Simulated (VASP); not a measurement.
From VASP inputs to the unnamed code: SrTe (strained CsCl)

INCAR

```
ENCUT = 520
LCHARG = .FALSE.
LASPH = .TRUE.
NSW = 0
LWAVE = .FALSE.
LREAL = .FALSE.
ISIF = 2
SIGMA = 0.02
NELM = 120
IBRION = -1
GGA = PE
EDIFF = 1E-7
PREC = Accurate
ISMEAR = -1
NBANDS = 15
```

KPOINTS

```
KPOINTS created by Atomic Simulation Environment
0
Gamma
6 6 6
0 0 0
```

KPOINTS_OPT

```
special points
5
Reciprocal
0.0000000000 0.0000000000 0.0000000000 1
0.0000000000 0.5000000000 0.0000000000 1
0.5000000000 0.5000000000 0.0000000000 1
0.5000000000 0.5000000000 0.5000000000 1
0.0000000000 0.5000000000 0.5000000000 1
```

POSCAR

```
Sr Te
 1.0000000000000000
     3.9427314607000001    0.0000000000000000    0.0000000000000000
     0.0000000000000000    3.9427314607000001    0.0000000000000000
     0.0000000000000000    0.0000000000000000    3.9427314607000001
 Sr  Te
   1   1
Cartesian
  0.0000000000000000  0.0000000000000000  0.0000000000000000
  1.9713657303500001  1.9713657303500001  1.9713657303500001
```

VASP ran with the recommended PBE PAW datasets (16 valence electrons in the cell).

Problem. Translate these files to an unnamed-code input.

Solution. 

```yaml
crystal:
  lattice:
    - [3.9427314607, 0.0, 0.0]
    - [0.0, 3.9427314607, 0.0]
    - [0.0, 0.0, 3.9427314607]
  atoms:
    - { symbol: Sr, position: [0.0, 0.0, 0.0] }
    - { symbol: Te, position: [0.5, 0.5, 0.5] }
kpoints:
  mp_grid: { grid: [6, 6, 6] }
  band_path:
    path:
      - [0.0, 0.0, 0.0]
      - [0.0, 0.5, 0.0]
      - [0.5, 0.5, 0.0]
      - [0.5, 0.5, 0.5]
      - [0.0, 0.5, 0.5]
    npoints: 1
hamiltonian:
  xc: pbe
scf:
  occupations: { method: fermi_dirac, width: 0.02 }
  n_extra_bands: 4
output:
  forces: true
  stress: true
  eigenvalues: true
  write_density: true
  write_potential: true
  elf: true
  volumetric_format: npy
```

Other inputs would serve too.

```tsv
	VASP	unnamed code
gap between bands v and c	0.26 eV	0.29 eV
least direct gap	0.26 eV	0.29 eV
pressure	5.0 GPa	4.8 GPa
```

The two codes use different PAW datasets and cutoffs. VASP's cell holds 16 valence electrons and the unnamed code's 26. The unnamed code's stress includes a Pulay correction; VASP's doesn't.

Timing: the PBE single point behind this (2 atoms in its input) took 19 s of wall time on one MPI rank of Intel Xeon Platinum 8488C. Launch command: `mpirun -np 1 vasp_std`. The host was shared with other jobs.
